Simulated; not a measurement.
Method: DFT PBE, scalar-relativistic, plane waves, PAW. Settings: cutoff 420 eV, Γ-centred meshes spaced at most about 0.3 Å⁻¹, and about 0.25 Å⁻¹ or finer for metals (2π included), Gaussian smearing. No spin polarisation.

Temperature and zero-point effects are left out.

Two forms of Mg2Si3N were relaxed alike.

A.

```xyz
6
Lattice="3.2179 0.0000 0.0000 -1.6090 2.7868 0.0000 0.0000 0.0000 10.2085" Properties=species:S:1:pos:R:3 pbc="T T T"
Mg    1.6090    0.9289    9.1721
Mg    0.0000    1.8579    1.0364
Si    0.0000    1.8579    6.7637
Si    0.0000    0.0000    5.1043
Si    1.6090    0.9289    3.4448
N     0.0000    0.0000    0.0000
```

B.

```xyz
6
Lattice="3.8713 0.0000 0.0000 -1.9356 3.3526 0.0000 0.0000 0.0000 8.0371" Properties=species:S:1:pos:R:3 pbc="T T T"
Mg    0.0000    2.2351    5.2250
Mg    0.0000    2.2351    1.9392
Si    1.9356    1.1175    3.1218
Si    1.9356    1.1175    0.5086
Si    0.0000    0.0000    7.5086
N     0.0000    0.0000    5.8080
```

Problem. Which form is favoured at zero pressure, and by what margin per atom?

Solution. A is lower, by 137 meV/atom. A has space group P-3m1 (No. 164), 15.3 Å³/atom and no gap on its mesh; B has space group P3m1 (No. 156), 17.4 Å³/atom and no gap. Counting Mg or Si atoms around N (for each partner element, those within 1.25 times its shortest distance or 1.15 times the sum of covalent radii, where it is the nearest in units of that sum or under 1.3; a plus sign parts groups by distance over the sum of covalent radii), A has N 6 and B has N 1+3. A and B both hold Si–Si nets. The denser one is the lower, and pressure would at first widen the difference. In A, Mg has 3 N at 2.13 Å; Si on a site of symmetry 3m is surrounded by 3 Si at 2.49 Å; N has 6 Mg at 2.13 Å; 1 more site not described. In B, around Mg on its first site lie 3 N at 2.31 Å; Si on its first site is surrounded by 3 Mg at 2.53 Å and 1 Si at 2.61 Å; around N lie 1 Si at 1.70 Å and 3 Mg at 2.31 Å; 3 more sites not described. Both come from invented guesses.

Cells relaxed within their symmetry can be saddle points.
